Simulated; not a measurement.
**Run, K$_{2}$SnBr$_{6}$**

The input, for the program (plane waves, PAW):

```yaml
crystal:
  lattice:
    - [0.0, 5.280717, 5.280717]
    - [5.280717, 0.0, 5.280717]
    - [5.280717, 5.280717, 0.0]
  atoms:
    - { symbol: Br, position: [0.74535, 0.25465, 0.25465] }
    - { symbol: Br, position: [0.25465, 0.74535, 0.25465] }
    - { symbol: Br, position: [0.25465, 0.74535, 0.74535] }
    - { symbol: Br, position: [0.74535, 0.25465, 0.74535] }
    - { symbol: Br, position: [0.25465, 0.25465, 0.74535] }
    - { symbol: Br, position: [0.74535, 0.74535, 0.25465] }
    - { symbol: Sn, position: [0.5, 0.5, 0.5] }
    - { symbol: K, position: [0.25, 0.25, 0.25] }
    - { symbol: K, position: [0.75, 0.75, 0.75] }
  symmetry: { tolerance: 0.0003 }
kpoints:
  mp_grid: { grid: [4, 4, 4], shift: [0, 0, 0] }
  band_path:
    path:
      - [0.0, 0.0, 0.0]
      - [0.5, 0.0, 0.5]
      - [0.625, 0.25, 0.625]
      - [0.375, 0.375, 0.75]
      - [0.0, 0.0, 0.0]
      - [0.5, 0.5, 0.5]
      - [0.5, 0.25, 0.75]
      - [0.5, 0.0, 0.5]
    npoints: 8
magnetization:
  spin_polarized: false
scf:
  occupations: { method: fermi_dirac }
  lower_state_search: "off"
  max_iter: 200
hamiltonian:
  pseudopotentials: { kind: paw }
  xc: r2scan
basis:
  ecutwfc: 500
  fft_grid_basis: typed
output:
  forces: true
  stress: true
  eigenvalues: true
  bader: true
  populations: true
  elf: true
  write_potential: true
  volumetric_format: npy
  dos:
    e_range: [-12, 8]
    de: 0.05
    projected: { site_lists: { Br: [Br], K: [K], Sn: [Sn] } }
checkpoint:
  read: saved_state
```

The run starts from an earlier solution of this cell. 

Excerpt of what it printed:

```
Pseudopotentials: kind: paw
Pseudopotential: Br, paw, valence charge 7, recommended cutoff 500 eV (meta_gga), Br.paw
Pseudopotential: Sn, paw, valence charge 14, recommended cutoff 500 eV (meta_gga), Sn.paw
Pseudopotential: K, paw, valence charge 9, recommended cutoff 500 eV (meta_gga), K.paw
Functional definition: r2SCAN
  exchange = r2scan_x(k0 = k0, k1 = k1, a1 = a1)
  correlation = r2scan_c
Crystal: 9 atoms, lattice volume = 294.516 Å³
Basis set: ecut = 500 eV, 7391 PW (Γ), exchange–correlation on 240×240×240 points (64 copies of the dense FFT grid, shifted against one another)
Bands: 46, of which v1, the nominal top of the filled ones, is band 37 counted from 1 (36 counted from 0)
Symmetry: 48 space group operations
Space group: Fm-3m (ITA 225), of the structure as read, at distance tolerance 2.0e-3 Å
k-points: 8 of 64
Initial density: read from a saved state, or passed on in memory by an earlier SCF of this step, an earlier step, the calling program or the single point that the run made first
Functional: x = r2scan, c = r2scan; τ floored in thin density (d = 2e-4 eV/Å³)
SCF iter   1: F=-25892.8759 eV  Δρ=3.46e-4  dr2=1.57e-4  dr2_τ=1.13e-4
SCF iter   2: F=-25892.8760 eV  Δρ=1.83e-4  dr2=3.61e-5  dr2_τ=3.48e-5
SCF iter   3: F=-25892.8760 eV  Δρ=3.65e-5  dr2=3.60e-6  dr2_τ=1.28e-6
SCF iter   4: F=-25892.8760 eV  Δρ=9.69e-6  dr2=1.91e-7  dr2_τ=4.99e-8
SCF iter   5: F=-25892.8760 eV  Δρ=2.17e-6  dr2=2.10e-8  dr2_τ=2.48e-9
Free energy (F): -25892.8760 eV
Harris-Foulkes:  -25892.8760 eV  (|F-HF|=8.39e-9)
Internal energy: -25892.8759 eV  (E = F + TS)
E sigma→0 (E₀):  -25892.8759 eV
Entropy (-TS):    0.0000 eV (-0.006 meV/atom)
Fermi energy:    3.2397 eV
--- Per-component energies (eV) ---
  E_band       = -552.0133
  E_kinetic    = 1500.0442
  E_local      = -4221.7280  (includes V_loc(G=0)·N_el)
  E_nonlocal   = 414.8510
  E_hartree    = 1672.0608
  E_xc         = -2145.5618
  E_vxc        = -1162.6865  (∫ρ·V_xc dr)
  E_paw        = -19364.4292  (= ΣΔE_a)
  E_vpaw       = -490.3693  (= ΣTr[D̂ρ^β])
  E_aug_tail   =  0.0000  (compensation charges beyond the density's cutoff)
  E_vtau       = 63.7609  (kinetic-family band-sum trace: ∫τ·v_τ [+ j·A + Jᵃ·Aᵃ] dr)
  E_ewald      = -3747.5068
  E_core_change = -0.6062  (= ΣΔE_core)
  E_smearing   =  0.0000  (= −TS)
--- Forces (eV/Å), atoms counted from 1 ---
  atom   1  Br    -0.2258     0.0000     0.0000
  atom   2  Br     0.0000    -0.2258     0.0000
  atom   3  Br     0.2258     0.0000     0.0000
  atom   4  Br     0.0000     0.2258     0.0000
  atom   5  Br     0.0000     0.0000    -0.2258
  atom   6  Br     0.0000     0.0000     0.2258
  atom   7  Sn     0.0000     0.0000     0.0000
  atom   8  K      0.0000     0.0000     0.0000
  atom   9  K      0.0000     0.0000     0.0000
--- Stress (GPa, compression-positive) ---
        0.8425       0.0000       0.0000
        0.0000       0.8425       0.0000
        0.0000       0.0000       0.8425
  P = ⅓ Tr σ = 0.8425 GPa (8.425 kbar)
--- Löwdin populations: 9 sites ---
  site symbol       q [e]
     0     Br      7.3423
     1     Br      7.3423
     2     Br      7.3423
     3     Br      7.3423
     4     Br      7.3423
     5     Br      7.3423
     6     Sn     13.1217
     7      K      8.2679
     8      K      8.2679
  spilling = 0.0039 (of n_electrons = 74.0000)
```

Origin: a known structure type with other elements, at an estimated volume, so it need not be a known compound.

Time and hardware: the run behind this (9 atoms in its input) took 62 s of wall time on one thread (processor not recorded). The program was a development build.
